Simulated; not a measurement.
# CdCl2: the cost of one run

Code: an electronic-structure code. PAW datasets, plane waves. The calculation is spin-unpolarised, and the structure need not be a phase that has been made.

## (1) The cell

The unstrained cell was relaxed with r2SCAN; in each strained cell the atoms were relaxed again with r2SCAN. Names of k-points are those of the unstrained zone, where strain can split equivalent points. First state: -2.0 % biaxial strain in the (111) plane, free along [111].

It is trigonal, R-3m (No. 166); a = 4.520 Å, c = 12.446 Å in the conventional setting, 24.47 Å³ an atom. Around Cd lie 8 Cl at 2.80–3.13 Å; around Cl lie 4 Cd at 2.80–3.13 Å.

Coordinates:

```xyz
3
Lattice="0.2643 3.4606 3.4606 3.4606 0.2643 3.4606 3.4606 3.4606 0.2643" Properties=species:S:1:pos:R:3 pbc="T T T"
Cd    0.0000    0.0000    0.0000
Cl    1.8071    1.8071    1.8071
Cl    5.3784    5.3784    5.3784
```

From earlier runs on the unstrained cell: PBE 1.54 eV, r2SCAN 2.20 eV, HSE06 2.88 eV; a = 6.523 Å.

## (2) -2.0 % biaxial strain in the (111) plane, free along [111]: PBE

Contents of input.yaml:

```yaml
crystal:
  lattice:
    - [0.2643043241, 3.4606000883, 3.4606000883]
    - [3.4606000883, 0.2643043241, 3.4606000883]
    - [3.4606000883, 3.4606000883, 0.2643043241]
  atoms:
    - { symbol: Cd, position: [0.0, 0.0, 0.0] }
    - { symbol: Cl, position: [0.2514880778, 0.2514880778, 0.2514880778] }
    - { symbol: Cl, position: [0.7485119222, 0.7485119222, 0.7485119222] }
kpoints:
  mp_grid: { grid: [8, 8, 8] }
  band_path:
    path:
      - [0.0, 0.0, 0.0]
      - [0.5, 0.0, 0.5]
      - [0.625, 0.25, 0.625]
      - [0.375, 0.375, 0.75]
      - [0.5, 0.5, 0.5]
      - [0.5, 0.25, 0.75]
      - [0.255208, -0.5, -0.255208]
    npoints: 1
hamiltonian:
  xc: pbe
scf:
  occupations: { method: fermi_dirac, width: 0.02 }
  n_extra_bands: 4
output:
  forces: true
  stress: true
  eigenvalues: true
  write_density: true
  write_potential: true
  elf: true
  volumetric_format: npy
```

Launch:

```sh
dft run input.yaml --threads 4 --pin off --max-ram 4608MiB --backend cpu --events-out ev --progress --plain --runs-dir out
```

**Question.** How long does this run take on 4 threads of Arm Neoverse V1, shared host, and how much memory does it need?

About 2.2 s, with a peak of 0.41 GiB.
